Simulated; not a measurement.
# LuSb: a single-point run

Wanted: a converged single-point run for LuSb, and a check of what comes out. The structure is shown as the input types it. The cell is built on a prototype (CsCl type) and needn't be the phase found in nature.

Method: density functional or hybrid calculation with the settings of its input, plane waves (as first typed).

### Step 1. The structure to begin with

The structure is cubic, space group Pm-3m (No. 221). The conventional cell has a = 3.731 Å, b = 3.731 Å, c = 3.731 Å, α = 90.00°, β = 90.00°, γ = 90.00°. Lu (site symmetry m-3m) has 8 Sb at 3.23 Å as nearest neighbours. Sb (site symmetry m-3m) is surrounded by 8 Lu at 3.23 Å.

Structure file:

```
CELL_PARAMETERS angstrom
3.73115 0.00000 0.00000
0.00000 3.73115 0.00000
0.00000 0.00000 3.73115
ATOMIC_POSITIONS crystal
Lu 0.00000 0.00000 0.00000
Sb 0.50000 0.50000 0.50000
```

### Step 2. The calculation

Contents of input.yaml:

```yaml
crystal:
  lattice:
    - [3.7311542877, 0.0, 0.0]
    - [0.0, 3.7311542877, 0.0]
    - [0.0, 0.0, 3.7311542877]
  atoms:
    - { symbol: Lu, position: [0.0, 0.0, 0.0] }
    - { symbol: Sb, position: [0.5, 0.5, 0.5] }
kpoints:
  mp_grid: { grid: [6, 6, 6] }
hamiltonian:
  xc: pbe
scf:
  occupations: { method: fermi_dirac, width: 0.02 }
  n_extra_bands: 4
  max_iter: 72
output:
  forces: true
  stress: true
  eigenvalues: true
basis:
  ecutwfc: 40
```

The run is started by

```sh
dft run input.yaml --threads 4 --pin off --max-ram 3686MiB --backend cpu --events-out ev --progress --plain --runs-dir out
```

**Question.** How will this run end, and is anything wrong with its input?

This run ends as converged, with warnings (cutoff below recommended). It gives a pressure of -4688 GPa, which is large.

The suspect setting: basis.ecutwfc is 40. The cutoff lies far under what these potentials need. The potentials' recommended cutoff is 420 eV.

The test: delete basis.ecutwfc (the default then holds).

Run times: of two timed runs behind this (inputs of 2 atoms), the shorter needed 0.57 s of wall time and the longer 2.1 s, on 4 threads of Arm Neoverse N1. For example: PBE single point, 2.1 s. The hosts were shared with other jobs. The program was a development build.
